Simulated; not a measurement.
## Zn2CdO3: zone-centre modes

Computed with an electronic-structure code, DFT PBE, scalar-relativistic, plane waves, PAW. Cutoff 420 eV, 12×12×4 k-points (Γ-centred), Gaussian smearing of 0.01 eV. No spin polarisation. Phonons by linear response, acoustic sum rule imposed.

Equilibrium structure at this level:
```yaml
crystal:
  lattice:
    - [3.35858, 0.00000, 0.00000]
    - [-1.67929, 2.90861, 0.00000]
    - [0.00000, 0.00000, 8.41714]
  atoms:
    - { symbol: Zn, position: [0.66667, 0.33333, 0.34551] }
    - { symbol: Zn, position: [0.33333, 0.66667, 0.65632] }
    - { symbol: Cd, position: [0.00000, 0.00000, 0.00659] }
    - { symbol: O, position: [0.00000, 0.00000, 0.27055] }
    - { symbol: O, position: [0.66667, 0.33333, 0.58143] }
    - { symbol: O, position: [0.33333, 0.66667, 0.88960] }
```

The structure comes from a generated guess, relaxed at this level; another structure or a mixture of phases may lie lower.

Task: Is this structure stable against zone-centre distortions?

Result: Yes, at Γ: no optical mode is imaginary. Strains and other wave vectors aren't tested by this run.

Task: List the optical modes at Γ (i marks imaginary ones).

Result:
| frequency (cm⁻¹) | degeneracy |
| --- | --- |
| 50 | 2 |
| 75 | 2 |
| 184 | 1 |
| 214 | 1 |
| 311 | 2 |
| 340 | 2 |
| 362 | 1 |
| 368 | 2 |
| 490 | 1 |
| 537 | 1 |

Time and hardware: the PBE phonon run behind this took 18 min on one thread of AMD EPYC (Zen 3), with a peak memory of 1.7 GiB. Command: `dft run input.yaml --threads 1 --pin off --max-ram 2560MiB --backend cpu --events-out ev --progress --plain --runs-dir out`. The host was shared with other jobs. The program was a development build.
